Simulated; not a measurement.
This guess for Al5BN6 is about to be relaxed.

```cif
data_structure
_symmetry_space_group_name_H-M 'P 1'
_symmetry_Int_Tables_number 1
_cell_length_a 3.2640
_cell_length_b 3.2640
_cell_length_c 15.9900
_cell_angle_alpha 90.000
_cell_angle_beta 90.000
_cell_angle_gamma 120.000
_cell_volume 147.53
loop_
_atom_site_label
_atom_site_type_symbol
_atom_site_fract_x
_atom_site_fract_y
_atom_site_fract_z
_atom_site_occupancy
Al1 Al 0.00000 0.00000 0.00000 1
Al2 Al 0.33333 0.66667 0.83333 1
Al3 Al 0.66667 0.33333 0.66667 1
Al4 Al 0.33333 0.66667 0.33333 1
Al5 Al 0.66667 0.33333 0.16667 1
B1 B 0.00000 0.00000 0.50000 1
N1 N 0.66667 0.33333 0.91667 1
N2 N 0.00000 0.00000 0.75000 1
N3 N 0.33333 0.66667 0.58333 1
N4 N 0.66667 0.33333 0.41667 1
N5 N 0.00000 0.00000 0.25000 1
N6 N 0.33333 0.66667 0.08333 1
```

These are results of DFT PBE, scalar-relativistic, plane waves, PAW, not measurements. Cutoff 420 eV, Gaussian smearing, Γ-centred meshes. Cell and atoms relax first on a coarse mesh and then on a converged one. In between, the cell is made exact in the group found at 0.06 Å. The steps can't lower the symmetry of their start. No spin polarisation in the relaxation; trial moments died out in a coarse test.

A guess keeps its type if space group and coordination stay and the shape of the cell changes little (axis ratios within about 15 %, angles within 6°); the volume may change.

Q: Does it keep its structure type, or change into something else?

A: It keeps its type. The symmetry stays P-3m1 (No. 164). The volume per atom shrinks by 35.5 %, from 12.3 to 7.9 Å³. The shortest distance goes from 2.31 Å (Al–N and B–N) to 1.91 Å (B–N). The ratio c/a of the conventional cell changes by a factor of 1.00. Counting neighbours within 15 % of an atom's shortest distance, the start has Al 6, B 6, N 6 and the end Al 6, B 6, N 6.

The zero of energy is the elements' standard structures at the same level (N₂ as a molecule); no fitted shifts are applied.

Q: At what energy does it end?

A: −0.807 eV/atom.

The last run used a 12×12×2 mesh (in the run's order of axes) for its 12-atom cell and Gaussian smearing of 0.02 eV. A structure relaxed within its symmetry needn't be a true minimum. Another cell of Al5BN6 relaxed alike, in P-6m2, lies 100 meV/atom lower, so this cell isn't the stable form at this level.

Wall times with 12 atoms in the input, where recorded: PBE single point (2 runs), 2.8 to 11 s each; PBE cell relaxation (4 runs), 7.7 s to 2 min each. They ran on one thread of Intel Xeon Platinum 8259CL (Skylake/Cascade Lake). Launch command: `dft run input.yaml --threads 1 --pin off --max-ram 2560MiB --backend cpu --events-out ev --progress --plain --runs-dir out`. Each time covers all that its run computed. The hosts were shared, and the program was a development build.
